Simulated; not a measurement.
**Equation of state of RuN**

```yaml
crystal:
  lattice:
    - [0.00000, 2.27358, 2.27358]
    - [2.27358, 0.00000, 2.27358]
    - [2.27358, 2.27358, 0.00000]
  atoms:
    - { symbol: Ru, position: [0.00000, 0.00000, 0.00000] }
    - { symbol: N, position: [0.25000, 0.25000, 0.25000] }
```

The cell was built from the zincblende type and relaxed in the same program, and has space group F-43m; it needn't be a known or the stable phase.

Spin polarisation is left out, and whether a magnetic state lies lower isn't shown here.

Levels of theory: DFT, PBE, all-electron LAPW, scalar-relativistic; DFT, PBE, PAW with the program's default frozen-core files, scalar-relativistic.

For LAPW: a Γ-centred 14×14×14 k mesh, Fermi–Dirac smearing of 0.08 eV, basis error target 1 meV/atom, no spin polarisation. PAW takes a cutoff of 420 eV at this cell. The runs share mesh, smearing and spin set-up. Plane-wave (PAW) pressures include the program's estimate of the Pulay term.

The cell above is scaled evenly, with fractional coordinates and shape held.

(1) Estimate the equilibrium volume and bulk modulus that full-potential LAPW gives for this fixed shape.

## Answers

(1) V0 = 11.75 Å³/atom, B0 = 262 GPa, B0′ = 4.6, from a third-order Birch–Murnaghan fit to these pressures:
```
V/V(cell)  V (Å³/atom)  P, LAPW (GPa)  P, PAW (GPa)  free energy over the lowest listed, PAW (meV/atom)
   0.9600       11.282          11.75         11.77                                                16.6
   0.9800       11.517           5.54          5.56                                                 4.0
   1.0000       11.752          -0.01          0.01                                                 0.0
   1.0200       11.988          -4.97         -4.95                                                 3.7
   1.0400       12.223          -9.40         -9.38                                                14.3
```

Run times: 10 timed runs behind this (inputs of 2 atoms) took 4.8 to 50 s of wall time each (median 34 s), on one thread of Arm Neoverse V1. Launch command: `dft run input.yaml --threads 1 --pin off --max-ram 2048MiB --backend cpu --events-out ev --progress --plain --runs-dir out`. The hosts were shared, so the times are rough. The program was a development build.
